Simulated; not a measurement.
Two states of K2NiO2

```
CELL_PARAMETERS angstrom
-0.03421 3.96538 -0.01897
4.00291 -0.03421 0.01402
1.96158 1.99639 -6.51159
ATOMIC_POSITIONS crystal
K 0.66653 0.66242 0.68717
K 0.34758 0.34465 0.31817
Ni 0.98284 0.00725 0.00811
O 0.86115 0.86296 0.26028
O 0.13015 0.12145 0.73857
```

Level: r2SCAN, with U_eff = 2.81 eV on Ni d (all-electron-ortho-atomic projectors); 500 eV; 5×5×3 (shifted by 0, 0, 0.5 steps) mesh; gaussian occupations (width 0.0558 eV); the program, fixed geometry.

State A: Ni3 up (collinear spin). State B: no moments (no spin polarisation).

Task: Compare the two self-consistent states.

Result: State A is lower by 322.6 meV an atom at zero smearing.

```csv
state,free energy (meV/atom),largest moment in a small sphere (μB),net moment (μB/cell),gap on mesh (eV),pressure (GPa),largest force (eV/Å)
A,0.0,1.35,2.00,2.68,-0.9,3.02
B,322.6,0.00,0.00,0.15,-1.2,2.84
```

Origin: a strained cell with displaced atoms, so it need not be a known compound. Caveats: an odd or shifted mesh can miss the band edges, so this level's true gap may be smaller; atoms or cell far from equilibrium; gaps of Fe, Co and Ni magnets come out low on these datasets; the gap is not wide against the smearing.

Cost: of two timed runs behind this (inputs of 5 atoms), the shorter took 26 s of wall time and the longer 74 s, on one thread (processor not recorded). The program was a development build.
